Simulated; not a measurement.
Space group P-3m1 (No. 164). a = 3.872 Å, b = 3.872 Å, c = 6.986 Å, α = 90.00°, β = 90.00°, γ = 120.00°
```json
{"atom": "Sn", "site": "1a", "symmetry": "-3m.", "x": "0.0000", "y": "0.0000", "z": "0.0000"}
{"atom": "Se", "site": "2d", "symmetry": "3m.", "x": "0.3333", "y": "0.6667", "z": "0.2282"}
```

Equation of state of this SnSe$_{2}$ structure (not necessarily the ground state), with shape and atoms relaxed at each volume where symmetry leaves them free. Method: DFT PBE, scalar-relativistic, plane waves, PAW.

Cutoff 420 eV; k points 12×12×4 on the computed 3-atom cell (Γ-centred); Gaussian smearing, width 0.02 eV; no spin polarisation.

```
V (Å³/atom)  E − E(largest V) (meV/atom)  P (GPa)  gap on mesh (eV)
     26.603                         9.25     1.36              0.66
     27.510                         3.56     0.77              0.70
     28.417                         0.59     0.40              0.68
     29.324                        -0.71     0.17              0.68
     30.231                        -1.09     0.01              0.70
     31.138                        -0.96    -0.06              0.71
     32.045                        -0.59    -0.09              0.73
     33.254                         0.00    -0.08              0.75
```

Task: Fit a third-order Birch–Murnaghan equation, E = E0 + (9V0B0/16)·[(x − 1)³B0' + (x − 1)²(6 − 4x)] with x = (V0/V)^(2/3), to E(V).

Result: V0 = 30.23 Å³/atom, B0 = 3 GPa, B0' = 23.2. B0' is unusual or poorly fixed by this range.

The cell holds layers, chains or molecules and no dispersion correction was added, so their binding is poorly described.

The cell was reached from a generator's guess, though it ends in a space group that the part of the Crystallography Open Database at hand lists for this formula.

Of two of the runs behind this (PBE cell relaxation; inputs of 3 atoms), the shorter took 2.8 s of wall time and the longer 29 s, on one thread of AMD EPYC 9R45 (Zen 5). Launch command: `dft run input.yaml --threads 1 --pin off --max-ram 2560MiB --backend cpu --events-out ev --progress --plain --runs-dir out`. The hosts were shared with other jobs. The program was a development build.
